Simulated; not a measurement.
Method: DFT PBE, scalar-relativistic, plane waves, PAW. Settings: cutoff 420 eV, Γ-centred meshes spaced at most about 0.3 Å⁻¹, and about 0.25 Å⁻¹ or finer for metals (2π included), Gaussian smearing. No spin polarisation.

Each guess is relaxed in cell and atoms at zero pressure, on a coarse mesh first where it starts far from rest and then on a converged one. The steps can't lower the symmetry of the start, but it can rise. Energies are static (0 K, no zero-point motion).

Two unrelaxed guesses for ScSiTe3:

A.

```cif
data_structure
_symmetry_space_group_name_H-M 'R3m:H'
_symmetry_Int_Tables_number 160
_cell_length_a 6.4557
_cell_length_b 6.4557
_cell_length_c 11.6811
_cell_angle_alpha 90.000
_cell_angle_beta 90.000
_cell_angle_gamma 120.000
_cell_volume 421.60
loop_
_atom_site_label
_atom_site_type_symbol
_atom_site_symmetry_multiplicity
_atom_site_Wyckoff_symbol
_atom_site_fract_x
_atom_site_fract_y
_atom_site_fract_z
_atom_site_occupancy
Sc1 Sc 3 a 0.33333 0.66667 0.78488 1
Si1 Si 3 a 0.33333 0.66667 0.17837 1
Te1 Te 9 b 0.48481 0.51519 0.37628 1
```

B.

```cif
data_structure
_symmetry_space_group_name_H-M 'Pm-3m'
_symmetry_Int_Tables_number 221
_cell_length_a 5.0326
_cell_length_b 5.0326
_cell_length_c 5.0326
_cell_angle_alpha 90.000
_cell_angle_beta 90.000
_cell_angle_gamma 90.000
_cell_volume 127.46
loop_
_atom_site_label
_atom_site_type_symbol
_atom_site_symmetry_multiplicity
_atom_site_Wyckoff_symbol
_atom_site_fract_x
_atom_site_fract_y
_atom_site_fract_z
_atom_site_occupancy
Sc1 Sc 1 a 0.00000 0.00000 0.00000 1
Si1 Si 1 b 0.50000 0.50000 0.50000 1
Te1 Te 3 c 0.00000 0.50000 0.50000 1
```

Problem. Where do they end, and which end is lower?

Solution. A ends lower, by 150 meV/atom. A: R3m at 28.1 Å³/atom → R3m at 29.5 Å³/atom; B: Pm-3m at 25.5 Å³/atom → Pm-3m (cubic perovskite type) at 28.8 Å³/atom. The shortest distance is 2.55 Å (Si–Te) in the end of A and 2.62 Å (Si–Te) in the end of B. End of A. Conventional cell: a = 7.661 Å, c = 8.710 Å. Sc has 1 Si at 2.81 Å and 3 Te at 2.91 Å; Si is surrounded by 3 Te at 2.55 Å and 1 Sc at 2.81 Å; Te is surrounded by 1 Si at 2.55 Å and 1 Sc at 2.91 Å. End of B. Conventional cell: a = 5.240 Å. Sc has 12 Te at 3.71 Å; Si has 6 Te at 2.62 Å; Te has 2 Si at 2.62 Å, 4 Sc at 3.71 Å and 8 Te at 3.71 Å.

Ends held by symmetry can be saddle points. Neither end is the lowest form computed: that has space group P4mm (No. 99) and lies 152 meV/atom below the better end. These runs have no spin–orbit coupling, which can matter for Te. Some types were kept out of the candidates beforehand, so the set may lack a known form.
